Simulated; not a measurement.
**GdCu2Si2: Si vacancy**

Level of theory: PBE, collinear spin, scalar-relativistic; plane waves to 420 eV (PAW set soft_2), k-mesh 4×4×2 shifted by half a step.

The relaxed host crystal (no gap at this level of theory):

```yaml
crystal:
  lattice:
    - [-2.00636, 2.00636, 4.98327]
    - [2.00636, -2.00636, 4.98327]
    - [2.00636, 2.00636, -4.98327]
  atoms:
    - { symbol: Gd, position: [0.00000, 0.00000, 0.00000] }
    - { symbol: Cu, position: [0.75000, 0.25000, 0.50000] }
    - { symbol: Cu, position: [0.25000, 0.75000, 0.50000] }
    - { symbol: Si, position: [0.38127, 0.38127, 0.00000] }
    - { symbol: Si, position: [0.61873, 0.61873, 0.00000] }
```

Supercell of 20 atoms, rows of the matrix [[-1,-1,-2],[-1,1,0],[1,1,0]] times the cell vectors; Si vacancy at (0.381, 0.381, 0.000) in fractions of the cell above. Atoms are relaxed at the host's cell, from a start shaken by 0.03 Å near the defect. The cell loses 1 of its 8 Si, so this is a heavily defective crystal.

Question: How does the lattice relax around the defect?

Answer: Distances from the empty Si site (Å), by shell of the perfect crystal:

| shell | perfect crystal | relaxed, charge 0 |
| --- | --- | --- |
| 1 Si | 2.37 | 2.25 |
| 4 Cu | 2.40 | 2.39 |

```json
{"charge": "0", "moment of the cell (μB)": "28.12", "gap of the cell on the mesh (eV)": "0.00"}
```

At charge 0 the unpaired electrons sit on atoms with moments (μB): 4 Gd of 6.97.

Formation energy of the neutral defect: 2.19 eV, taking atoms from and to the elements' standard states (no corrections for gases), so it belongs to those chemical potentials alone.

Caveats: Gd without a U keeps its half-filled shell, but its 4f levels lie too near the Fermi level; open f or d shells may hold a state above the lowest; small supercell, so energies and levels can be off by tenths of an eV; one random start near the defect, so other minima are possible.

Wall time of the runs, where recorded: PBE single point (20 atoms), 7.4 s; PBE cell relaxation (2 runs, 5 atoms), 22 to 42 s each; PBE relaxation (19 atoms), 3.2 min. They ran on 8 threads of Arm Neoverse V2. Launch command: `dft run input.yaml --threads 8 --pin off --max-ram 14336MiB --backend cpu --events-out ev --progress --plain --runs-dir out`. The times give a sense of scale, and aren't a controlled comparison. The machines were shared, and the program was a development build.
